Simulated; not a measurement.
**Property card for Cu4Sn**

The calculation used DFT PBE, scalar-relativistic, plane waves, PAW.

Plane waves to 420 eV, a k mesh through Γ of 12×12×12 on the computed 5-atom cell and Gaussian smearing (0.10 eV); no spin polarisation.

The structure is relaxed at this level of theory with its symmetry kept, and needn't be the ground state of this composition.

```cif
data_structure
_symmetry_space_group_name_H-M 'P 1'
_symmetry_Int_Tables_number 1
_cell_length_a 4.6956
_cell_length_b 4.6956
_cell_length_c 4.6956
_cell_angle_alpha 99.487
_cell_angle_beta 99.487
_cell_angle_gamma 132.095
_cell_volume 70.21
loop_
_atom_site_label
_atom_site_type_symbol
_atom_site_fract_x
_atom_site_fract_y
_atom_site_fract_z
_atom_site_occupancy
Cu1 Cu 0.18873 0.40283 0.59156 1
Cu2 Cu 0.59717 0.18873 0.78590 1
Cu3 Cu 0.40283 0.81127 0.21410 1
Cu4 Cu 0.81127 0.59717 0.40844 1
Sn1 Sn 0.00000 0.00000 0.00000 1
```

* Space group: I4/m (No. 87)
* Volume per atom: 14.04 Å³
* Formation energy from the elements' standard states (uncorrected): +0.034 eV/atom
* Kohn–Sham band gap: none (metal)
* Density of states at the Fermi level: 1.2 states/eV per cell
* Orbital (Löwdin) character within 0.5 eV of the Fermi level: Sn 5p 33 %, Cu 3d 26 %, Cu 4s 20 %, unprojected 16 %
* Bader charge by site (e): Cu (4 in the cell) -0.07, Sn (1 in the cell) 0.26

The cell was found from a structure generator's guess, not taken from experiment. Löwdin shares on free-atom orbitals overweight diffuse shells.

Wall-clock times with 5 atoms in the input, where recorded: PBE single point, 64 s; PBE cell relaxation, 82 s. They ran on one thread of AMD EPYC 9R45 (Zen 5). Launch command: `dft run input.yaml --threads 1 --pin off --max-ram 2560MiB --backend cpu --events-out ev --progress --plain --runs-dir out`. The times give a sense of scale, and aren't a controlled comparison. The hosts were shared, so the times are rough. The program was a development build.
